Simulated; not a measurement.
The cell is a free-standing 2H monolayer of MgBr2; cell and atoms were relaxed with r2SCAN. In-plane lattice: a = 3.747 Å, b = 3.747 Å, γ = 120.0°; thickness between the outer nuclei 3.33 Å. Around Mg lie 6 Br at 2.73 Å; around Br lie 3 Mg at 2.73 Å.

3 runs of a PAW code on this cell differ in the functional (and in the settings that go with it). Levels are in eV from each run's valence top; v1 is the last filled band, c1 the first empty one.

Run A, mean stress -0.1 N/m (compression positive):
```tsv
point	v4	v3	v2	v1	c1	c2
Γ	-0.48	-0.48	0.00	0.00	5.65	7.88
M	-2.73	-1.26	-0.70	-0.34	6.46	6.93
K	-2.57	-2.35	-2.09	-0.26	7.17	7.49
```

Run B, mean stress -1.6 N/m (compression positive):
```tsv
point	v4	v3	v2	v1	c1	c2
Γ	-0.44	-0.44	0.00	0.00	3.59	5.91
M	-2.51	-1.16	-0.64	-0.30	4.48	4.85
K	-2.36	-2.19	-1.95	-0.22	5.20	5.34
```

Run C, mean stress +0.5 N/m (compression positive):
```tsv
point	v4	v3	v2	v1	c1	c2
Γ	-0.44	-0.44	0.00	0.00	3.82	6.10
M	-2.49	-1.15	-0.63	-0.29	4.64	5.06
K	-2.34	-2.15	-1.91	-0.21	5.35	5.52
```

Q: Match the runs to LDA, PBE, PBE0.

A: A is PBE0, B is LDA, C is PBE. In order of the gap: LDA 3.59, PBE 3.82, PBE0 5.65 eV.

These are computed values for a spin-unpolarised cell that may be hypothetical; none is a measurement.

The runs are scalar-relativistic, without spin-orbit coupling.

The stress of a hybrid is loosely converged in these runs.

The meshes of the hybrids are coarse, so their gaps aren't converged to the digits shown.

Cost: 5 timed runs behind this (inputs of 3 atoms) took 5.2 to 14 s of wall time each (median 7.7 s), on 2 threads of AMD EPYC 7R13 (Zen 3), plus one NVIDIA H100 GPU for 3 of the runs. Among them: LDA single point, 5.2 s on 2 threads; PBE0 single point, 14 s on one NVIDIA H100 GPU, with 2 threads. The times give a sense of scale, and aren't a controlled comparison. The hosts were shared with other jobs. The program was a development build.
